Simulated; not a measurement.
**Structure relaxation of Ca3P2**

The calculation used DFT PBE, scalar-relativistic, plane waves, PAW. Cutoff 420 eV, Γ-centred k mesh, Gaussian smearing, no spin polarisation in the final step.

Ca3P2 was placed on the anti-corundum structure type (R-3c, No. 167), with P in place of Al, Ca in place of O, at a guessed volume.

```xyz
10
Lattice="3.6334 2.0978 6.6134 -3.6334 2.0978 6.6134 0.0000 -4.1955 6.6134" Properties=species:S:1:pos:R:3 pbc="T T T"
Ca   -1.4079   -2.0978    8.2667
Ca    2.5207   -0.1704    8.2667
Ca   -1.1127    2.2682    8.2667
Ca    1.4079    2.0978   11.5734
Ca   -2.5207    0.1704   11.5734
Ca    1.1127   -2.2682   11.5734
P     0.0000    0.0000   16.9073
P     0.0000    0.0000   12.8528
P     0.0000    0.0000    2.9328
P     0.0000    0.0000    6.9873
```

Cell and atoms relax at zero pressure; the relaxation can't lower the symmetry of the start. After a coarse first stage the cell is made exact in the group found at 0.06 Å.

Energies over the elements count from the elements' standard structures at the same level, with no empirical corrections.

(1) What does it relax into?

(2) What are its volume, energy, density and gap?

## Answers

(1) It keeps R-3c (No. 167). The result has the corundum structure. Conventional cell: a = 7.283 Å, c = 19.006 Å. Ca is coordinated by 4 P at 2.84–2.92 Å; P has 6 Ca at 2.84–2.92 Å.

```xyz
10
Lattice="3.6414 2.1024 6.3353 -3.6414 2.1024 6.3353 0.0000 -4.2047 6.3353" Properties=species:S:1:pos:R:3 pbc="T T T"
Ca   -1.5132   -2.1024    7.9191
Ca    2.5773   -0.2593    7.9191
Ca   -1.0641    2.3617    7.9191
Ca    1.5132    2.1024   11.0868
Ca   -2.5773    0.2593   11.0868
Ca    1.0641   -2.3617   11.0868
P     0.0000    0.0000   16.2609
P     0.0000    0.0000   12.2479
P     0.0000    0.0000    2.7450
P     0.0000    0.0000    6.7580
```

(2) The volume per atom is 29.10 Å³. The density is 2.08 g/cm³, the energy over the elements is -1.131 eV/atom and the gap on the 6×6×6 mesh is 1.52 eV.

The final run used a 6×6×6 mesh on its 10-atom cell and 0.02 eV smearing. A structure relaxed within its symmetry needn't be a true minimum.

Cost: 3 runs of about 2.4 core-minutes in all, on Arm Neoverse V2 (shared hosts).